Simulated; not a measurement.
Method: DFT PBE, scalar-relativistic, plane waves, PAW. All cells share a 420 eV cutoff and Γ-centred k meshes spaced at most about 0.3 Å⁻¹ (about 0.25 or finer for metals, 2π included). No spin polarisation.

These are static total energies at zero pressure.

Problem. Order these relaxed structures of Hf3O by energy, lowest first, with the energy over the lowest of them.
A. Space group P6_3/mmc (No. 194), hexagonal, a = 3.246 Å, c = 15.393 Å. Around Hf on a site of symmetry 3m lie 3 O at 2.31 Å and 12 Hf at 3.12–3.29 Å; around Hf on a site of symmetry -6m2 lie 12 Hf at 3.12–3.25 Å; O has 6 Hf at 2.31 Å.
B. Space group Pm-3m (No. 221), cubic, a = 4.383 Å. Around Hf lie 2 O at 2.19 Å and 8 Hf at 3.10 Å; around O lie 6 Hf at 2.19 Å.

Solution. A (0 meV/atom), B (756 meV/atom). Forms: A P6_3/mmc; B anti-ReO3 type, Pm-3m. Counting Hf atoms around O (those within 1.25 times the shortest such distance or 1.15 times the sum of covalent radii, 1.27 where that leaves under three): A has O 6; B has O 6. Both come from invented guesses. The lowest form computed isn't among them: it has the anti-AlF3 type, space group R-3c (No. 167), 17.4 Å³/atom and lies 134 meV/atom below the best shown.

Spin–orbit coupling, which can matter for Hf, is left out. Cells relaxed within their symmetry can be saddle points. Some structure types and database cells were kept out of the candidates from the start, so a known form may be missing.
